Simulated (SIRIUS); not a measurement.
Crystal: TePt.

```
CELL_PARAMETERS angstrom
0.00000 2.87303 2.87303
2.87303 0.00000 2.87303
2.87303 2.87303 0.00000
ATOMIC_POSITIONS crystal
Te 0.75000 0.75000 0.75000
Pt 0.00000 0.00000 0.00000
```

The cell was built by a generator and needn't be a form met in nature.

Base run:

```yaml
Program: SIRIUS 7.10.0
Functional: revPBE
Potentials_or_basis: PseudoDojo 0.4.1 PBE standard (scalar relativistic)
Cutoff: 1152 eV
Density_cutoff: 4606 eV
k_mesh: 7 × 7 × 7
Occupations: fermi-dirac, width 0.05 eV
Spin: no spin polarisation
```

Its results: band gap on the k mesh none (metal or under the smearing width); pressure 20.9 GPa.

Q: After a change of settings the same cell gave: band gap on the k mesh none (metal or under the smearing width); pressure 14.5 GPa. Which change was it?
A. functional from revPBE to PBEsol; libxc names from ["XC_GGA_X_PBE_R", "XC_GGA_C_PBE"] to ["XC_GGA_X_PBE_SOL", "XC_GGA_C_PBE_SOL"]
B. functional from revPBE to LDA; libxc names from ["XC_GGA_X_PBE_R", "XC_GGA_C_PBE"] to ["XC_LDA_X", "XC_LDA_C_PW"]
C. functional from revPBE to PBEint; libxc names from ["XC_GGA_X_PBE_R", "XC_GGA_C_PBE"] to ["XC_GGA_X_PBEINT", "XC_GGA_C_PBEINT"]
D. functional from revPBE to BLYP; libxc names from ["XC_GGA_X_PBE_R", "XC_GGA_C_PBE"] to ["XC_GGA_X_B88", "XC_GGA_C_LYP"]

A: A.

Caveats: the potentials were made for another functional, which shifts forces and pressure.

Runs at the PBE level aren't shown here.

Cost: 10 timed runs behind this (inputs of 2 atoms) needed 43 to 67 s of wall time each (median 43 s), on one thread of Arm Neoverse V2. Of these: LDA single point, 43 s; revPBE single point, 43 s; PBEint single point, 43 s; WC single point, 43 s; BLYP single point, 43 s; PBEsol single point, 44 s. The times give a sense of scale, and aren't a controlled comparison. The hosts were shared, so the times are rough.
